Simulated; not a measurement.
These are results of an electronic-structure code, DFT PBE, scalar-relativistic, plane waves, PAW, and for the lanthanide a 4f-in-core norm-conserving potential, not measurements. All cells share a 630 eV cutoff and Γ-centred k meshes spaced at most about 0.3 Å⁻¹ (about 0.25 or finer for metals, 2π included). No spin polarisation.

Each guess is relaxed in cell and atoms at zero pressure, on a coarse mesh first where it starts far from rest and then on a converged one. The steps can't lower the symmetry of the start, but it can rise. Energies are static (0 K, no zero-point motion).

Two unrelaxed guesses for DyMgSb3:

A.

```
Dy Mg Sb
1.0
     5.15981    0.00000    0.00000
     0.00000    5.15981    0.00000
     0.00000    0.00000    5.18844
Dy Mg Sb
1 1 3
Direct
  0.00000 0.00000 0.00000
  0.50000 0.50000 0.51200
  0.50000 0.50000 0.97400
  0.00000 0.50000 0.50000
  0.50000 0.00000 0.50000
```

B.

```
Dy Mg Sb
1.0
     4.74045    0.00000    0.00000
     0.00000    5.00460    0.00000
     0.00000    0.00000    6.15206
Dy Mg Sb
1 1 3
Direct
  0.50000 0.50000 0.50000
  0.50000 0.00000 0.00000
  0.00000 0.50000 0.77457
  0.00000 0.50000 0.22543
  0.00000 0.00000 0.50000
```

Question: Where do they end, and which end is lower?

Answer: B ends lower, by 293 meV/atom. A: P4mm at 27.6 Å³/atom → P4mm at 36.4 Å³/atom; B: Pmmm at 29.2 Å³/atom → Pmmm at 29.0 Å³/atom. Counting Sb atoms around Dy and Mg (those within 1.25 times the shortest such distance or 1.15 times the sum of covalent radii; a plus sign parts nearer from farther groups; the shortest distance is added where it is long for a bond), the end of A has Dy 4, Mg 2+4 and the end of B has Dy 8, Mg 8 from 3.4 Å. The end of B holds Sb–Sb pairs (shortest 2.98 Å); in the end of A the shortest Sb–Sb distance is 3.14 Å, near bonding range too. End of A. Conventional cell: a = 5.694 Å, c = 5.615 Å. Dy is surrounded by 4 Sb at 3.07 Å; Mg is surrounded by 2 Sb at 2.79–2.82 Å and 4 Sb at 3.20 Å; Sb on a site of symmetry 4mm is surrounded by 2 Mg at 2.79–2.82 Å and 4 Sb at 3.14 Å; 1 more site not described. End of B. Conventional cell: a = 4.272 Å, b = 4.290 Å, c = 7.901 Å. Dy is surrounded by 4 Sb at 3.03 Å and 4 Sb at 3.26 Å; Mg is surrounded by 8 Sb at 3.37 Å; around Sb on a site of symmetry mm2 lie 1 Sb at 2.98 Å, 2 Dy at 3.26 Å, 2 Sb at 3.26 Å and 4 Mg at 3.37 Å; 1 more site not described.

Ends held by symmetry can be saddle points. Spin–orbit coupling, which can matter for Sb, is left out.

The lanthanide is trivalent by construction, without f bands, f moments or other valences.
